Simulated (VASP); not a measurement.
# SrTiO3 (Pm-3m) in VASP: a series of runs

The runs below take SrTiO3 through relaxation of cell and atoms, electrostatic potential, with r2SCAN+rVV10.

Everything below comes from runs of VASP 6.6.1. Logs are shortened: lines on timing, memory, paths and dates and some standing lists are left out, and cuts for length are marked.

### Step 1. The crystal as given

Symmetry: Pm-3m, No. 221, cubic system. The conventional cell has a = 3.900 Å, b = 3.900 Å, c = 3.900 Å, α = 90.00°, β = 90.00°, γ = 90.00°. Around Sr (site symmetry m-3m) lie 12 O at 2.76 Å. Ti (site symmetry m-3m) has 6 O at 1.95 Å as nearest neighbours. O (site symmetry 4/mmm) has 2 Ti at 1.95 Å as nearest neighbours.

The cell was built by a generator and needn't be a form met in nature.

### Step 2. Relaxation of cell and atoms, r2SCAN+rVV10

The input, INCAR:

```
ALGO = Normal
BPARAM = 11.95
CPARAM = 0.0093
EDIFF = 1E-6
EDIFFG = -0.005
ENCUT = 600
IBRION = 2
ISIF = 3
ISMEAR = 0
IVDW_NL = 2
LASPH = True
LCHARG = False
LMIXTAU = True
LREAL = False
LUSE_VDW = True
LWAVE = False
METAGGA = R2SCAN
NELM = 120
NSW = 40
PREC = Accurate
SIGMA = 0.02
```

The input, KPOINTS:

```
k-points
0
Gamma
  8 8 8
```

The input, POSCAR:

```
SrTiO3
1.0
    3.9000000000      0.0000000000      0.0000000000
    0.0000000000      3.9000000000      0.0000000000
    0.0000000000      0.0000000000      3.9000000000
Sr Ti O
1 1 3
Direct
    0.0000000000      0.0000000000      0.0000000000
    0.5000000000      0.5000000000      0.5000000000
    0.5000000000      0.5000000000      0.0000000000
    0.0000000000      0.5000000000      0.5000000000
    0.5000000000      0.0000000000      0.5000000000
```

Potentials or basis: VASP PAW PBE potentials, release 64 (Sr_sv, Ti_sv, O).

Started as:

```
> cat potpaw_PBE.64/Sr_sv/POTCAR potpaw_PBE.64/Ti_sv/POTCAR potpaw_PBE.64/O/POTCAR > POTCAR
> mpirun -np 1 vasp_std > vasp.out
```

OUTCAR:

```text
BPARAM = 11.95
   EDIFF = 1E-6
   EDIFFG = -0.005
   ENCUT = 600
   IBRION = 2
   ISIF = 3
   ISMEAR = 0
   IVDW_NL = 2
   LASPH = True
   LREAL = False
   METAGGA = R2SCAN
   NELM = 120
   NSW = 40
   PREC = Accurate

 ion  position               nearest neighbor table
   1  0.000  0.000  0.000-   3 2.76   4 2.76   5 2.76   4 2.76   5 2.76   3 2.76   4 2.76   4 2.76
                             3 2.76   5 2.76   5 2.76   3 2.76   2 3.38   2 3.38   2 3.38   2 3.38
   2  0.500  0.500  0.500-   3 1.95   4 1.95   5 1.95   3 1.95   5 1.95   4 1.95   1 3.38   1 3.38
                             1 3.38   1 3.38   1 3.38   1 3.38   1 3.38   1 3.38
   3  0.500  0.500  0.000-   2 1.95   2 1.95   1 2.76   1 2.76   1 2.76   1 2.76
   4  0.000  0.500  0.500-   2 1.95   2 1.95   1 2.76   1 2.76   1 2.76   1 2.76
   5  0.500  0.000  0.500-   2 1.95   2 1.95   1 2.76   1 2.76   1 2.76   1 2.76

  LATTYP: Found a simple cubic cell.
 ALAT       =     3.9000000000

  Lattice vectors:

 A1 = (   3.9000000000,   0.0000000000,   0.0000000000)
 A2 = (   0.0000000000,   3.9000000000,   0.0000000000)
 A3 = (   0.0000000000,   0.0000000000,   3.9000000000)

Analysis of symmetry for initial positions (statically):
=====================================================================
 Subroutine PRICEL returns:
 Original cell was already a primitive cell.

 Routine SETGRP: Setting up the symmetry group for a
 simple cubic supercell.

 Subroutine GETGRP returns: Found 48 space group operations
 (whereof 48 operations were pure point group operations)
 out of a pool of 48 trial point group operations.

The static configuration has the point symmetry O_h .

Analysis of symmetry for dynamics (positions and initial velocities):
=====================================================================
 Subroutine PRICEL returns:
 Original cell was already a primitive cell.

 Routine SETGRP: Setting up the symmetry group for a
 simple cubic supercell.

 Subroutine GETGRP returns: Found 48 space group operations
 (whereof 48 operations were pure point group operations)
 out of a pool of 48 trial point group operations.

The dynamic configuration has the point symmetry O_h .

 Subroutine INISYM returns: Found 48 space group operations
 (whereof 48 operations are pure point group operations),
 and found     1 'primitive' translations

----------------------------------------------------------------------------------------

                                     Primitive cell

  volume of cell :      59.3190

  direct lattice vectors                    reciprocal lattice vectors
     3.900000000  0.000000000  0.000000000     0.256410256  0.000000000  0.000000000
     0.000000000  3.900000000  0.000000000     0.000000000  0.256410256  0.000000000
     0.000000000  0.000000000  3.900000000     0.000000000  0.000000000  0.256410256

  length of vectors
     3.900000000  3.900000000  3.900000000     0.256410256  0.256410256  0.256410256

  position of ions in fractional coordinates (direct lattice)
     0.000000000  0.000000000  0.000000000
     0.500000000  0.500000000  0.500000000
     0.500000000  0.500000000  0.000000000
     0.000000000  0.500000000  0.500000000
     0.500000000  0.000000000  0.500000000

  ion indices of the primitive-cell ions
   primitive index   ion index
                 1           1
                 2           2
                 3           3
                 4           4
                 5           5

----------------------------------------------------------------------------------------

 KPOINTS: k-points

Automatic generation of k-mesh.
 Grid dimensions read from file:
 generate k-points for:    8    8    8

 Generating k-lattice:

  Cartesian coordinates                     Fractional coordinates (reciprocal lattice)
     0.032051282  0.000000000  0.000000000     0.125000000  0.000000000  0.000000000
     0.000000000  0.032051282  0.000000000     0.000000000  0.125000000  0.000000000
     0.000000000  0.000000000  0.032051282     0.000000000  0.000000000  0.125000000

  Length of vectors
     0.032051282  0.032051282  0.032051282

  Shift w.r.t. Gamma in fractional coordinates (k-lattice)
     0.000000000  0.000000000  0.000000000

 Subroutine IBZKPT returns following result:
 ===========================================

 Found     35 irreducible k-points:

 Following reciprocal coordinates:
            Coordinates               Weight
  0.000000  0.000000  0.000000      1.000000
  0.125000  0.000000  0.000000      6.000000
  0.250000  0.000000  0.000000      6.000000
  0.375000  0.000000  0.000000      6.000000
  0.500000  0.000000  0.000000      3.000000
  0.125000  0.125000  0.000000     12.000000
[... 16 lines left out ...]
  0.375000  0.375000  0.125000     24.000000
  0.500000  0.375000  0.125000     24.000000
 [... further k-points ...]
   k-points           NKPTS =     35   k-points in BZ     NKDIM =     35   number of bands    NBANDS=     24
   number of dos      NEDOS =    301   number of ions     NIONS =      5
   total plane-waves  NPLWV =  32768
   dimension x,y,z NGX =    32 NGY =   32 NGZ =   32
   dimension x,y,z NGXF=    64 NGYF=   64 NGZF=   64
   ions per type =               1   1   3
   NGX,Y,Z   is equivalent  to a cutoff of  13.64, 13.64, 13.64 a.u.
   NGXF,Y,Z  is equivalent  to a cutoff of  27.28, 27.28, 27.28 a.u.
 SYSTEM =  unknown system
   PREC   = accura    normal or accurate (medium, high low for compatibility)
   ISTART =      0    job   : 0-new  1-cont  2-samecut
   ICHARG =      2    charge: 1-file 2-atom 10-const
   ISPIN  =      1    spin polarized calculation?
   LNONCOLLINEAR =      F non collinear calculations
   LSORBIT =      F    spin-orbit coupling
   LASPH  =      T    aspherical Exc in radial PAW
   ENCUT  =  600.0 eV  44.10 Ry    6.64 a.u.   7.79  7.79  7.79*2*pi/ulx,y,z
   NELM   =    120;   NELMIN=  2; NELMDL= -5     # of ELM steps
   EDIFF  = 0.1E-05   stopping-criterion for ELM
   LREAL  =      F    real-space projection
   EDIFFG = -.5E-02   stopping-criterion for IOM
   NSW    =     40    number of steps for IOM
   IBRION =      2    ionic relax: 0-MD 1-quasi-New 2-CG
   NFREE  =      1    steps in history (QN), initial steepest desc. (CG)
   ISIF   =      3    stress and relaxation
   ISYM   =      2    0-nonsym 1-usesym 2-fastsym
   POTIM  = 0.5000    time-step for ionic-motion
   TEBEG  =    0.0;   TEEND  =   0.0 temperature during run
   PSTRESS=    0.0 pullay stress
   NELECT =      40.0000    total number of electrons
   NUPDOWN=      -1.0000    fix difference up-down
   EMIN   =  10.00;   EMAX   =-10.00  energy-range for DOS
   EFERMI =   0.00;   METHOD = LEGACY
   ISMEAR =     0;   SIGMA  =   0.02  broadening in eV -4-tet -1-fermi 0-gaus
   EFERMI_NEDOS =   21; number of points for ismear=-14 and -15
   IALGO  =     38    algorithm
   IMIX   =      4    mixing-type and parameters
     AMIX     =   0.40;   BMIX     =  1.00
     AMIX_MAG =   1.60;   BMIX_MAG =  1.00
  volume/ion in A,a.u.               =      11.86        80.06
  Fermi-wavevector in a.u.,A,eV,Ry     =   1.435589  2.712870 28.040474  2.060917
  Thomas-Fermi vector in A             =   2.554871
   LORBIT       =      0    0 simple, 1 ext, 2 COOP (PROOUT), +10 PAW based schemes
   METAGGA = R2SCAN    functional components
   LHFCALC =     F    Hartree Fock is set to
   AEXX    =    0.0000 exact exchange contribution
   IVDW_NL    =     2    kernel type
   BPARAM     =11.9500
   IVDW    =     0    specifies the selected vdW correction
   LEPSILON=     F    determine dielectric tensor
   LRPA    =     F    only Hartree local field effects (RPA)
 conjugate gradient relaxation of ions
 non-spin polarized calculation
 Gauss-broadening in eV      SIGMA  =   0.02
  energy-cutoff  :      600.00
  volume of cell :       59.32
 maximum number of plane-waves:      2000
 NGX is ok and might be reduce to    32
   NGX = 15   NGY = 15   NGZ = 15

--------------------------------------- Ionic step        1  -------------------------------------------

 number of electron      39.9999980 magnetization

 Free energy of the ion-electron system (eV)
  ---------------------------------------------------
  ext. energy  EPLUGINS =         0.00000000
  ---------------------------------------------------
  free energy    TOTEN  =       -62.38094367 eV

  energy without entropy =      -62.38094367  energy(sigma->0) =      -62.38094367

------------------------ aborting loop because EDIFF is reached ----------------------------------------

  FORCE on cell =-STRESS in cart. coord.  units (eV):
  Direction    XX          YY          ZZ          XY          YZ          ZX
  --------------------------------------------------------------------------------------
  -------------------------------------------------------------------------------------
  Total        0.1644320      0.1644320      0.1644320     -0.0000000      0.0000000      0.0000000
  in kB        4.4412285      4.4412285      4.4412285     -0.0000000      0.0000000      0.0000000
  external PRESSURE =       4.4412285 kB  Pullay stress =       0.0000000 kB
[... 63 lines left out ...]
  energy  without entropy=      -62.3809030240  energy(sigma->0) =      -62.38090302

--------------------------------------- Ionic step        3  -------------------------------------------

 number of electron      39.9999980 magnetization

 Free energy of the ion-electron system (eV)
  ---------------------------------------------------
  ext. energy  EPLUGINS =         0.00000000
  ---------------------------------------------------
  free energy    TOTEN  =       -62.38112494 eV

  energy without entropy =      -62.38112494  energy(sigma->0) =      -62.38112494

 E-fermi :   4.0345     XC(G=0): -11.9970

 val. band max:        3.8473412985   @ k =   0.5000   0.5000   0.5000
 cond. band min:       6.1221433712   @ k =   0.0000   0.0000   0.0000
 fundamental gap:      2.2748020727
 Fermi energy:         4.0344796404

 k-point     1 :       0.0000    0.0000    0.0000
  band No.  band energies     occupation
      1     -54.8020      2.00000
      2     -30.0034      2.00000
      3     -30.0034      2.00000
      4     -30.0034      2.00000
      5     -29.9779      2.00000
      6     -14.5799      2.00000
[... 637 lines left out ...]
     23       8.4354      0.00000
     24       9.9981      0.00000

 [... further k-points ...]
[... 5 lines left out ...]
  --------------------------------------------------------------------------------------
  -------------------------------------------------------------------------------------
  Total        0.0031581      0.0031581      0.0031581      0.0000000      0.0000000     -0.0000000
  in kB        0.0851077      0.0851077      0.0851077      0.0000000      0.0000000     -0.0000000
  external PRESSURE =       0.0851077 kB  Pullay stress =       0.0000000 kB
[... 20 lines left out ...]
  FREE ENERGIE OF THE ION-ELECTRON SYSTEM (eV)
  ---------------------------------------------------
  free  energy   TOTEN  =       -62.3811249381 eV

  energy  without entropy=      -62.3811249381  energy(sigma->0) =      -62.38112494

 reached required accuracy - stopping structural energy minimisation
```

Run time: 4.6 min. Hardware: 1 thread of Intel Xeon Platinum 8559C (Emerald Rapids), shared host; peak memory 0.36 GiB.

What came out:

* Free energy: -62.3811 eV
* Relaxed volume: 11.89 Å³/atom
* Relaxed cell: a = 3.903 Å, b = 3.903 Å, c = 3.903 Å, α = 90.00°, β = 90.00°, γ = 90.00°
* Space group after relaxing (to 0.05 Å): Pm-3m (No. 221)
* Energy gained by relaxing: 0.0 meV/atom
* Ionic steps: 3
* Pressure after relaxing: 0.0 GPa
* Band gap on the k mesh: 2.27 eV, indirect (least direct gap 2.66 eV)

The path:
| step | energy change (eV) | largest force (eV/Å) | pressure (GPa) | volume (Å³) |
| --- | --- | --- | --- | --- |
| 1 | 0.0000 | 0.0000 | 0.44 | 59.32 |
| 2 | 0.0000 | 0.0000 | -0.47 | 59.60 |
| 3 | -0.0002 | 0.0000 | 0.01 | 59.45 |

Final structure:
```
Sr Ti O
1.0
     3.90291    0.00000    0.00000
     0.00000    3.90291    0.00000
     0.00000    0.00000    3.90291
Sr Ti O
1 1 3
Direct
  0.00000 0.00000 0.00000
  0.50000 0.50000 0.50000
  0.50000 0.50000 0.00000
  0.00000 0.50000 0.50000
  0.50000 0.00000 0.50000
```

Caveat: the PAW data sets were made with another functional, which shifts forces and pressure a little. A k mesh can miss the band edges.

[end of part 1 of 2]
